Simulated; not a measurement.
2 distorted cells of N, built from the fluorite structure. LDA (PW92) on all-electron LAPW: scalar relativity, no spin–orbit coupling, point nucleus. k-points 3×3×3 Γ-centred, Fermi–Dirac smearing of 0.15 eV. The mesh is coarse, so the numbers hold for this sampling and aren't converged over the zone. For a metal, stress, forces and moments on so few k-points can be far from the converged ones. No spin polarisation. The cell's electron count is odd, so a run with spin could end lower.

Problem. Rank the cells by free energy an atom on this mesh, lowest first.
A.
8.16 Å³ an atom
```
CELL_PARAMETERS angstrom
-2.33083 -0.05760 2.52562
-0.02368 2.21344 2.44434
-2.20273 2.16663 0.07049
ATOMIC_POSITIONS crystal
N 0.79801 0.54944 0.25930
N 0.96724 0.99456 0.42952
N 0.53415 0.44717 0.97209
```
B.
7.56 Å³ an atom
```
CELL_PARAMETERS angstrom
-2.17492 0.09696 2.13330
0.07855 2.38811 2.30881
-2.24748 2.28515 0.02441
ATOMIC_POSITIONS crystal
N 0.18324 0.93497 0.13107
N 0.35899 0.20951 0.46663
N 0.85561 0.71340 0.93550
```

Solution. A (lowest), B (+0.44 eV an atom).

From the lowest up, pressure and r.m.s. force: -10.4 GPa, 5.24 eV/Å; 1.4 GPa, 3.32 eV/Å.
